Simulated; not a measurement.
Computed with DFT PBE, scalar-relativistic, plane waves, PAW. Settings: cutoff 420 eV, Γ-centred meshes spaced at most about 0.3 Å⁻¹, and about 0.25 Å⁻¹ or finer for metals (2π included), Gaussian smearing. Spin is collinear in cells that carry moments; the others ran without spin or lost their moments.

All energies are static (0 K, no zero-point motion).

Two forms of MnAl2B3 were relaxed alike.

1. (opposed moments near 2.1 μB on the magnetic atoms; signs in the order of the file 0 0 0 0 + − 0 0 0 0 0 0)

```yaml
crystal:
  lattice:
    - [2.98675, 0.00000, 0.00000]
    - [-1.49337, 2.58660, 0.00000]
    - [0.00000, 0.00000, 15.97214]
  atoms:
    - { symbol: Al, position: [0.00000, 0.00000, 0.71003] }
    - { symbol: Al, position: [0.00000, 0.00000, 0.28997] }
    - { symbol: Al, position: [0.66667, 0.33333, 0.56957] }
    - { symbol: Al, position: [0.33333, 0.66667, 0.43043] }
    - { symbol: Mn, position: [0.00000, 0.00000, 0.08632] }
    - { symbol: Mn, position: [0.00000, 0.00000, 0.91367] }
    - { symbol: B, position: [0.33333, 0.66667, 0.18914] }
    - { symbol: B, position: [0.66667, 0.33333, 0.19092] }
    - { symbol: B, position: [0.33333, 0.66667, 0.00004] }
    - { symbol: B, position: [0.66667, 0.33333, 0.99996] }
    - { symbol: B, position: [0.66667, 0.33333, 0.81086] }
    - { symbol: B, position: [0.33333, 0.66667, 0.80908] }
```

2. (no moments)

```yaml
crystal:
  lattice:
    - [2.98236, 0.00000, 0.00000]
    - [-1.49118, 2.58280, 0.00000]
    - [0.00000, 0.00000, 15.78192]
  atoms:
    - { symbol: Mn, position: [0.00000, 0.00000, 0.08216] }
    - { symbol: Mn, position: [0.00000, 0.00000, 0.91784] }
    - { symbol: Al, position: [0.00000, 0.00000, 0.71196] }
    - { symbol: Al, position: [0.00000, 0.00000, 0.28804] }
    - { symbol: Al, position: [0.66667, 0.33333, 0.57037] }
    - { symbol: Al, position: [0.33333, 0.66667, 0.42963] }
    - { symbol: B, position: [0.33333, 0.66667, 0.18723] }
    - { symbol: B, position: [0.66667, 0.33333, 0.18900] }
    - { symbol: B, position: [0.33333, 0.66667, 0.00015] }
    - { symbol: B, position: [0.66667, 0.33333, 0.99985] }
    - { symbol: B, position: [0.66667, 0.33333, 0.81277] }
    - { symbol: B, position: [0.33333, 0.66667, 0.81100] }
```

Question: Which magnetic state is lower, and by how much?

Answer: Cell 1 is lower, by 48 meV/atom. The two are one arrangement of atoms in two magnetic states, so this is the energy between those states, with the strain that each brings. Cell 1 has space group P-3m1 (No. 164), 10.3 Å³/atom and no gap on its mesh; cell 2 has space group P-3m1 (No. 164), 10.1 Å³/atom and no gap. In cell 1, Al on its first site is surrounded by 6 B at 2.34–2.36 Å and 9 Al at 2.83–2.99 Å; around Mn lie 6 B at 2.21 Å and 6 B at 2.38–2.40 Å; around B on its first site lie 3 B at 1.72 Å, 3 Al at 2.36 Å and 3 Mn at 2.38 Å; 3 more sites not described. In cell 2, Mn is surrounded by 6 B at 2.15–2.16 Å, 6 B at 2.39–2.41 Å and 1 Mn at 2.59 Å; around Al on its first site lie 6 B at 2.33–2.34 Å and 9 Al at 2.82–2.98 Å; around B on its first site lie 3 B at 1.72 Å, 3 Al at 2.34 Å and 3 Mn at 2.39 Å; 3 more sites not described. Both come from invented guesses.

Another magnetic order may lie lower.
